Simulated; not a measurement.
# Rocksalt alloy of MgO and CaO (2 of 32 Mg sites exchanged), 64 atoms

PAW, plane waves. PBEsol relaxation of volume and atoms (shape held) at the single k point (¼, ¼, ¼) without its symmetry partners; single points on the relaxed atoms at the Γ point alone, onto which points of the small cell's zone fold. Arrangement: quasirandom. No spin–orbit coupling unless named.

Relaxed structure:

```
CELL_PARAMETERS angstrom
8.51508 0.00000 0.00000
0.00000 8.51508 0.00000
0.00000 0.00000 8.51508
ATOMIC_POSITIONS crystal
O 0.24992 0.99910 0.00042
O 0.24845 0.99924 0.50053
O 0.24845 0.49921 0.00056
O 0.23864 0.49952 0.50084
O 0.75107 0.99904 0.00037
O 0.75259 0.99921 0.50052
O 0.75259 0.49919 0.00053
O 0.76243 0.49940 0.50072
O 0.00052 0.24857 0.00114
O 0.00054 0.24722 0.49997
O 0.00049 0.74974 0.00249
O 0.00052 0.75144 0.49827
O 0.50052 0.24698 0.00273
O 0.50056 0.23780 0.49853
O 0.50047 0.75118 0.01191
O 0.50052 0.76180 0.48791
O 0.00052 0.99982 0.24989
O 0.00049 0.00117 0.75106
O 0.00054 0.49865 0.24854
O 0.00052 0.49695 0.75276
O 0.50052 0.00141 0.24830
O 0.50047 0.01058 0.75250
O 0.50057 0.49721 0.23913
O 0.50052 0.48659 0.76312
O 0.24997 0.24935 0.25067
O 0.24845 0.24918 0.75052
O 0.24845 0.74919 0.25050
O 0.23860 0.74899 0.75031
O 0.75112 0.24929 0.25062
O 0.75258 0.24915 0.75050
O 0.75258 0.74918 0.25047
O 0.76239 0.74887 0.75019
Mg 0.00051 0.99949 0.00081
Mg 0.00052 0.99966 0.50012
Mg 0.00052 0.49879 0.00098
Mg 0.00053 0.49884 0.50016
Mg 0.50049 0.00177 0.00309
Mg 0.50052 0.00131 0.49731
Mg 0.50051 0.49599 0.00263
Mg 0.24995 0.24877 0.00095
Mg 0.24738 0.24631 0.50026
Mg 0.24737 0.74949 0.00339
Mg 0.24439 0.75221 0.49752
Mg 0.75109 0.24876 0.00093
Mg 0.75367 0.24632 0.50022
Mg 0.75365 0.74945 0.00339
Mg 0.75665 0.75219 0.49750
Mg 0.24995 0.99962 0.25010
Mg 0.24737 0.00206 0.75081
Mg 0.24738 0.49894 0.24764
Mg 0.24439 0.49619 0.75353
Mg 0.75109 0.99961 0.25008
Mg 0.75365 0.00207 0.75077
Mg 0.75367 0.49889 0.24764
Mg 0.75665 0.49617 0.75351
Mg 0.00052 0.24889 0.25022
Mg 0.00052 0.24873 0.75092
Mg 0.00052 0.74959 0.25005
Mg 0.00051 0.74954 0.75087
Mg 0.50054 0.24661 0.24794
Mg 0.50052 0.24707 0.75372
Mg 0.50052 0.75239 0.24840
Ca 0.50054 0.49759 0.49891
Ca 0.50049 0.75079 0.75212
```

**Question.** What are the mean bond lengths by pair (pairs within 1.2 times the sum of covalent radii, less contacts 15 % beyond the pair's median; cation–cation pairs of compounds aside; long ionic contacts are cut short by that bound)?

**Answer.** Ca–O 2.231 ± 0.016 Å (standard deviation, 12 bonds); Mg–O 2.122 ± 0.033 Å (standard deviation, 180 bonds).

**Question.** What gap lies between the top filled and the lowest empty level in the single points?

**Answer.** HSE06 6.32 eV (16 s on NVIDIA GB300); r²SCAN 5.45 eV (4.6 s on NVIDIA GB300).
